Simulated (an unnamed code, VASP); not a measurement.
# NaHgF3 in two plane-wave programs, part 2 of 2

Wanted: the spread between two codes on one cell, functional and k mesh. The cell is generated by rule, not measured, and may not be a known phase. The cell is taken from a series of runs on this material, whose earlier steps may have relaxed, scaled, displaced or heated it; both programs get it as it stands.

VASP 6.6.1 and the unnamed code.

So far: The starting structure; VASP: relaxation of cell and atoms, PBEsol.

The structure was built from a prototype and need not be the compound's stable phase.

## 3. The unnamed code: relaxation of cell and atoms, PBEsol

Level of this step: the unnamed code beside VASP: Kohn-Sham DFT, plane waves, PBEsol (unnamed code).

Unnamed-code runs on norm-conserving files, of PseudoDojo where its log says so.

The same cell, functional, mesh and smearing now go to the unnamed code, which takes its cutoff from its data sets.

The input, input.yaml:

```yaml
crystal:
  lattice:
    - [3.1727838361, -3.1731176919, 0.0]
    - [3.1727838361, 3.1731176919, 0.0]
    - [0.0, 0.0, 4.4879394888]
  atoms:
    - { symbol: Na, position: [3.6204e-06, -0.1337127798, 0.5] }
    - { symbol: Hg, position: [0.4999970268, 0.4976490159, 0.0] }
    - { symbol: F, position: [0.5000327371, 0.588729587, 0.5] }
    - { symbol: F, position: [0.4999882511, 0.0091991596, 0.0] }
    - { symbol: F, position: [6.0232e-06, 0.5886982303, 0.0] }
kpoints:
  mp_grid: { grid: [8, 8, 8] }
hamiltonian:
  xc: pbesol
  pseudopotentials: { kind: nc }
scf:
  occupations: { method: gaussian, width: 0.01 }
output:
  forces: true
  stress: true
  eigenvalues: true
relax:
  adjacent_minimum: "off"
  f_tol: 0.002
  max_steps: 120
  cell: { stress_tol: 0.03 }
```

Command:

```bash
dft run input.yaml --threads 4 --pin off --max-ram 14336MiB --backend cpu --events-out ev --progress --plain --runs-dir out
```

Numbers of over 12 decimals in the logs are rounded to 6 here.

What it wrote:

```text
Engine: dft, x86_64-unknown-linux-gnu
Pseudopotentials: kind: nc
Pseudopotential: Na, nc, valence charge 9, recommended cutoff 1197.300995 eV (normal), Na.nc.paw (PseudoDojo's, or run here from an input of PseudoDojo's: the run reads no file of this project's for it)
Pseudopotential: Hg, nc, valence charge 20, recommended cutoff 897.975746 eV (normal), Hg.nc.paw (PseudoDojo's, or run here from an input of PseudoDojo's: the run reads no file of this project's for it)
Pseudopotential: F, nc, valence charge 7, recommended cutoff 1142.878222 eV (normal), F.nc.paw (PseudoDojo's, or run here from an input of PseudoDojo's: the run reads no file of this project's for it)
Functional definition: PBEsol
  exchange = pbesol_x
  correlation = pbesol_c
Crystal: 5 atoms, lattice volume = 90.366 Å³
Basis set: ecut = 1197.300995 eV, 8409 PW (Γ), exchange–correlation on 108×108×108 points (8 copies of the dense FFT grid, shifted against one another)
Bands: 30, of which v1, the nominal top of the filled ones, is band 25 counted from 1 (24 counted from 0)
Symmetry: 2 space group operations
Space group: Pm (ITA 6), of the structure as read, at distance tolerance 4.5e-5 Å
k-points: 170 of 512 (time reversal used)
Non-local potential: Na, projectors of the file, l = 0: 2, l = 1: 2
Non-local potential: Hg, projectors of the file, l = 0: 2, l = 1: 2, l = 2: 2, l = 3: 1
Non-local potential: F, projectors of the file, l = 0: 2, l = 1: 2, l = 2: 1
Initial density: superposition of atomic densities (chi_scale 0.1, normalization cell, long waves kept (reshape's long-wave potential 0.02 eV rms))
Initial wavefunctions: pseudopotential atomic-orbital guess
Functional: x = pbesol(κ = 0.804, μ = 0.123457), c = pbesol(β = 0.046)
SCF iter   1: F=—  HF=-7788.857759 eV  |F-HF|=—  |Δ(HF+E_count)|=         —  Δρ=1.85e-1  dr2=2.54e1  ethr=3.10e-3  ⟨swp⟩=7.4  Hψ=26581  notcnv=0
preconditioner: auto → LDOS  [insulator: Δε(μ)=0.030 eV  Ē_g=13.388 eV  σ=0.010 eV  W_gap=0.61  n_scr=26 (ndim 8)  ℏωp=22.8 eV  f_vac=0.245  D(μ)=1.28/eV (n_scr^D=6)  ε∞_Penn≈3.9  β→1.0]
SCF iter   2: F=—  HF=-7781.398594 eV  |F-HF|=—  |Δ(HF+E_count)|=    7.46e0  Δρ=7.86e-2  dr2=1.88e0  ethr=3.10e-3  ⟨swp⟩=4.3  Hψ=14916  notcnv=0  defer=166
preconditioner: auto → Resta (q_TF=auto, 2.472 Å⁻¹)  ε∞=3.4  [insulator: Δε(μ)=0.720 eV  Ē_g=16.071 eV  σ=0.010 eV  W_gap=1.00  n_scr=26 (ndim 8)  ℏωp=24.7 eV  f_vac=0.265  D(μ)=0.00/eV (n_scr^D=0)  ε∞_Penn≈3.4  β→0.5]
SCF iter   3: F=—  HF=-7780.743834 eV  |F-HF|=—  |Δ(HF+E_count)|=   6.55e-1  Δρ=2.11e-2  dr2=2.22e-1  ethr=3.10e-3  ⟨swp⟩=2.8  Hψ=10914  notcnv=0  defer=170
SCF iter   4: F=—  HF=-7780.703780 eV  |F-HF|=—  |Δ(HF+E_count)|=   4.01e-2  Δρ=1.09e-2  dr2=8.20e-2  ethr=4.45e-4  ⟨swp⟩=3.1  Hψ=9305  notcnv=0  defer=170
SCF iter   5: F=—  HF=-7780.689032 eV  |F-HF|=—  |Δ(HF+E_count)|=   1.47e-2  Δρ=3.14e-3  dr2=1.04e-2  ethr=1.64e-4  ⟨swp⟩=2.6  Hψ=9268  notcnv=0  defer=170
SCF iter   6: F=—  HF=-7780.689776 eV  |F-HF|=—  |Δ(HF+E_count)|=   7.44e-4  Δρ=9.71e-4  dr2=1.38e-3  ethr=2.09e-5  ⟨swp⟩=3.1  Hψ=9153  notcnv=0  defer=170
SCF iter   7: F=—  HF=-7780.690720 eV  |F-HF|=—  |Δ(HF+E_count)|=   9.45e-4  Δρ=4.19e-4  dr2=1.52e-4  ethr=2.76e-6  ⟨swp⟩=3.1  Hψ=9078  notcnv=0  defer=170
SCF iter   8: F=—  HF=-7780.690926 eV  |F-HF|=—  |Δ(HF+E_count)|=   2.05e-4  Δρ=1.24e-4  dr2=1.53e-5  ethr=3.04e-7  ⟨swp⟩=2.2  Hψ=9870  notcnv=0  defer=170
SCF iter   9: F=—  HF=-7780.691166 eV  |F-HF|=—  |Δ(HF+E_count)|=   2.40e-4  Δρ=3.12e-5  dr2=8.20e-7  ethr=3.07e-8  ⟨swp⟩=2.0  Hψ=9117  notcnv=0  defer=170
SCF iter  10: F=—  HF=-7780.691168 eV  |F-HF|=—  |Δ(HF+E_count)|=   1.98e-6  Δρ=2.22e-5  dr2=2.93e-7  ethr=2.00e-10  ⟨swp⟩=14.8  Hψ=33209  notcnv=0
SCF iter  11: F=-7780.691168 eV  HF=-7780.691168 eV  |F-HF|=9.70e-9  |Δ(HF+E_count)|=   1.84e-8  Δρ=1.01e-5  dr2=6.31e-8  ethr=2.00e-10  ⟨swp⟩=4.8  Hψ=24619  notcnv=0
SCF 1 converged in 11 iterations: F = -7780.691168 eV  dr2 = 6.31e-8
relax step   1: F+E_penalty+E_count = -7780.69116805 eV  Δ(F+E_penalty+E_count) = +0.000e0 eV  max|allowed force component| = 2.802e-1 eV/Å  Δτ_max = 0.0000 Å  P = -0.685 GPa  Ω = 90.366 Å³  (11 SCF iters, dr2 threshold 1.00e-7 eV, accepted)
[...]
relax step   5: F+E_penalty+E_count = -7780.79565259 eV  Δ(F+E_penalty+E_count) = -9.035e-4 eV  max|allowed force component| = 2.421e-2 eV/Å  Δτ_max = 0.0392 Å  P = -0.242 GPa  Ω = 89.904 Å³  energy of the carried Pulay correction = +9.168e-6 eV  (7 SCF iters, dr2 threshold 3.91e-7 eV, accepted)
[...]
relax step   6: F+E_penalty+E_count = -7780.79620441 eV  Δ(F+E_penalty+E_count) = -5.518e-4 eV  max|allowed force component| = 1.702e-3 eV/Å  Δτ_max = 0.0114 Å  P = +0.009 GPa  Ω = 89.763 Å³  energy of the carried Pulay correction = +1.199e-5 eV  (6 SCF iters, dr2 threshold 2.00e-7 eV, accepted)
[...]
relax step   7: F+E_penalty+E_count = -7780.79618780 eV  Δ(F+E_penalty+E_count) = +1.660e-5 eV  max|allowed force component| = 1.600e-3 eV/Å  Δτ_max = 0.0000 Å  P = +0.011 GPa  Ω = 89.763 Å³  stress off target by 2.32e-2 GPa  SCF on the basis re-selected at this cell (its energy is not comparable with the rows above)  (7 SCF iters)
basis re-selected at this cell: Δ(F+E_penalty+E_count) = +1.660e-5 eV, ΔP = +0.001 GPa vs the last step (what re-selecting the basis moved, of the pressure what is left beyond the Pulay correction that the steps carried, after the strain that the cell walked since its last selection, with what the two solves' SCF thresholds leave and, on support functions, any second-order correction that the steps lacked; it is no m [...]
SCF converged after 7 iterations
Free energy (F): -7780.796188 eV
Harris-Foulkes:  -7780.796188 eV  (|F-HF|=9.09e-12)
Internal energy: -7780.796188 eV  (E = F + TS)
E sigma→0 (E₀):  -7780.796188 eV
Fermi energy:    3.408192 eV
--- Per-component energies (eV) ---
  E_band       = -883.197668
  E_kinetic    = 3374.048208
  E_local      = -8204.609433  (includes V_loc(G=0)·N_el)
  E_nonlocal   = -454.551924
  E_hartree    = 2847.187614
  E_xc         = -1373.302876
  E_vxc        = -1292.459766  (∫ρ·V_xc dr)
  E_ewald      = -3969.567776
  E_smearing   = -0.000000  (= −TS)
  E_closure    = 0.000000  (closes the sum)
  Σ components = -7780.796188   (vs F -7780.796188, Δ=0.00e0)
--- Forces (eV/Å), atoms counted from 1 ---
  atom   1  Na    -0.00087771    -0.00088555     0.00000000
  atom   2  Hg    -0.00081720    -0.00084927     0.00000000
  atom   3  F      0.00158134     0.00157812     0.00000000
  atom   4  F     -0.00150627    -0.00147197     0.00000000
  atom   5  F      0.00157953     0.00159245     0.00000000
  max |Σ_I F_I| component: 4.03e-5 eV/Å
--- Stress (GPa, compression-positive) ---
        0.013799       0.009471       0.000000
        0.009471       0.013573      -0.000000
        0.000000      -0.000000       0.004310
  P = ⅓ Tr σ = 0.0106 GPa (0.106 kbar)
--- Band table (eV; the first three rows and the last of 170) ---
  k-point 0: bands = [... 21 lower, 1.1338, 1.1744, 1.3961, 1.3961, 3.8309, 9.3158, 13.3492, 13.3492, ... 1 higher]
  k-point 1: bands = [... 21 lower, 0.9862, 1.1508, 1.3970, 1.5119, 4.1307, 9.3502, 12.6612, 13.3912, ... 1 higher]
  k-point 2: bands = [... 21 lower, 0.8213, 1.1726, 1.3994, 1.5473, 4.8417, 9.2884, 12.0837, 13.5166, ... 1 higher]
  k-point 169: bands = [... 21 lower, 1.5829, 1.5829, 2.7084, 2.9855, 8.2980, 10.3681, 10.8119, 10.8119, ... 1 higher]
--- Relaxed structure (6 steps of the walk, 6 accepted, 1 SCFs on fresh bases) ---
  F+E_penalty+E_count = -7780.79618780 eV   max|allowed force component| = 1.600e-3 eV/Å   (the final SCF, on the basis selected at the relaxed cell)
  cell:  # Å, volume = 89.7625 Å³
    - [3.144376, -3.144455, 6.4067770734310235e-18]
    - [3.209718, 3.209790, 8.469306655114013e-19]
    - [5.130226810823274e-18, -3.93181984857681e-18, 4.446861]
  atoms:
    - { symbol: Na, position: [3.309354760191935e-5, -0.203256, 0.500000] }
    - { symbol: Hg, position: [0.500002, 0.498391, 0] }
    - { symbol: F, position: [0.500025, 0.616980, 0.500000] }
    - { symbol: F, position: [0.499965, 0.021473, 9.65237773206079e-19] }
    - { symbol: F, position: [1.999920854922621e-6, 0.616976, 2.2200145981163704e-18] }
```

Run time: 4.6 min. Hardware: 4 threads of Intel Xeon Platinum 8488C (Sapphire Rapids), shared host; peak memory 1.7 GiB.

## 4. Side by side

Known differences besides the potentials themselves: the data sets hold 50 valence electrons in the unnamed code (on norm-conserving files, of PseudoDojo where its log says so) and 40 in VASP; the cutoff is 1197.3 eV in the unnamed code and 600 eV in VASP; the unnamed code adds a Pulay correction to the stress that steers its cell, VASP none. Total energies have different zeros and are not compared.

Both answers:

```
                                         quantity  unnamed  VASP  difference
                                      volume (Å³)   89.76  90.17     -0.46 %
edge a after relaxation, in the typed setting (Å)   4.447  4.444     +0.07 %
edge b after relaxation, in the typed setting (Å)   4.539  4.565     -0.56 %
```

## 5. What came out

```json
{
 "difference in edge b after relaxation, in the typed setting (relaxation of cell and atoms, PBEsol)": "-0.56 %"
}
```

In words: The difference in edge b after relaxation, in the typed setting is -0.56 % (relaxation of cell and atoms, PBEsol), within the 1.2 % picked in this series as the mark of a large difference, as far as the stopping tolerances let one tell. The data sets hold unlike numbers of valence electrons (50 in the unnamed code and 40 in VASP), so part of the differences may come from the potentials. 1 further pair of this series is not shown here. How closely two codes agree says nothing of how well the functional describes the real material.

[Lines on the potential files, build, host, timing and source positions are cut from VASP's logs without a mark.]

[Logs are printed without paths, hosts, clocks, repeated set-up lines and the standing remarks that a program may print on its own settings, such as how far it seeks lower states.]

[Hosts, paths, dates, database ids (printed as entryN), source tags and the programs' standing remarks are cut or masked in the printed files.]

[VASP runs that did not converge can be left out without a line of their own.]
